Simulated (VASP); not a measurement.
Wanted: the native input for a VASP 6.6.1 run.

```yaml
Task: single point
Functional: HSE06
Potentials_or_basis: VASP PAW PBE potentials, release 64 (Be, Se)
Cutoff: 520 eV
k_mesh: 6 × 6 × 2
Occupations: gaussian, width 0.01 eV
Spin: no spin polarisation
Dipole_correction: no
Exchange_at_q_=_0: truncated
Grid_for_exact_exchange_PRECFOCK: Normal
Screening_parameter: 0.2079 1/A
Further_INCAR_settings: ALGO = Normal; EDIFF = 1e-06; NBANDS = 16
```

The system is BeSe.

```
Be Se
1.0
     3.51592    0.00000    0.00000
    -1.75796    3.04487    0.00000
     0.00000    0.00000    7.10159
Be Se
2 2
Cartesian
  0.0000 2.0299 1.7754
  1.7580 1.0150 5.3262
  1.7580 1.0150 1.7754
  0.0000 2.0299 5.3262
```

The cell was built by a generator and needn't be a form met in nature.

The cell isn't the ideal one: hydrostatic strain -4.1%.

These files were run (other wordings do the same):

POSCAR

```
BeSe
1.0
    3.5159180924      0.0000000000      0.0000000000
   -1.7579590462      3.0448743856      0.0000000000
    0.0000000000      0.0000000000      7.1015861511
Be Se
2 2
Direct
    0.3333333333      0.6666666667      0.2500000000
    0.6666666667      0.3333333333      0.7500000000
    0.6666666667      0.3333333333      0.2500000000
    0.3333333333      0.6666666667      0.7500000000
```

INCAR.step1

```
SYSTEM = BeSe
PREC     = Accurate       ! precision mode
ENCUT    = 520            ! plane-wave cutoff, eV
EDIFF    = 1E-5           ! SCF threshold, eV
ISMEAR   = 0              ! smearing method
SIGMA    = 0.01           ! smearing width, eV
LREAL    = .FALSE.        ! projectors in reciprocal space
LASPH    = .TRUE.         ! aspherical terms in the spheres
NELM     = 100            ! most SCF steps
ALGO     = Normal         ! electronic algorithm
ISIF     = 2              ! what is computed and relaxed
LWAVE    = .TRUE.         ! write WAVECAR
LCHARG   = .FALSE.        ! write CHGCAR
GGA      = PE             ! functional
NBANDS   = 16             ! bands
```

INCAR.step2

```
SYSTEM = BeSe
PREC     = Accurate       ! precision mode
ENCUT    = 520            ! plane-wave cutoff, eV
EDIFF    = 1E-6           ! SCF threshold, eV
ISMEAR   = 0              ! smearing method
SIGMA    = 0.01           ! smearing width, eV
LREAL    = .FALSE.        ! projectors in reciprocal space
LASPH    = .TRUE.         ! aspherical terms in the spheres
NELM     = 100            ! most SCF steps
ALGO     = Normal         ! electronic algorithm
ISIF     = 2              ! what is computed and relaxed
LWAVE    = .FALSE.        ! write WAVECAR
LCHARG   = .FALSE.        ! write CHGCAR
GGA      = PE             ! functional
LHFCALC  = .TRUE.         ! exact exchange
HFSCREEN = 0.2079         ! screening, 1/A
PRECFOCK = Normal       
ISTART   = 1            
NBANDS   = 16             ! bands
```

KPOINTS

```
Automatic mesh
0
G
  6 6 2
  0 0 0
```

Potentials or basis: VASP PAW PBE potentials, release 64 (Be, Se).

Run with:

```sh
$ cat potpaw_PBE.64/Be/POTCAR potpaw_PBE.64/Se/POTCAR > POTCAR
$ cp INCAR.step1 INCAR
$ mpirun -np 1 vasp_std > vasp.out
$ cp INCAR.step2 INCAR
$ mpirun -np 1 vasp_std > vasp.out
```

It gave:

The pressure is 9.3 GPa and the band gap on the k mesh is 4.54 eV, indirect (least direct gap 4.76 eV).

Caveat: the k mesh is coarse (spacing up to 0.44 Å⁻¹), so the values aren't converged, least of all with exact exchange; the PAW data sets were made with another functional, which shifts forces and pressure a little; this functional lacks dispersion, which binds the layers, so the pressure and a relaxed spacing across them are unreliable.

Run time: 7.5 min on 1 thread of Intel(R) Xeon(R) 6975P-C (Granite Rapids) (shared host), peak memory 0.31 GiB.
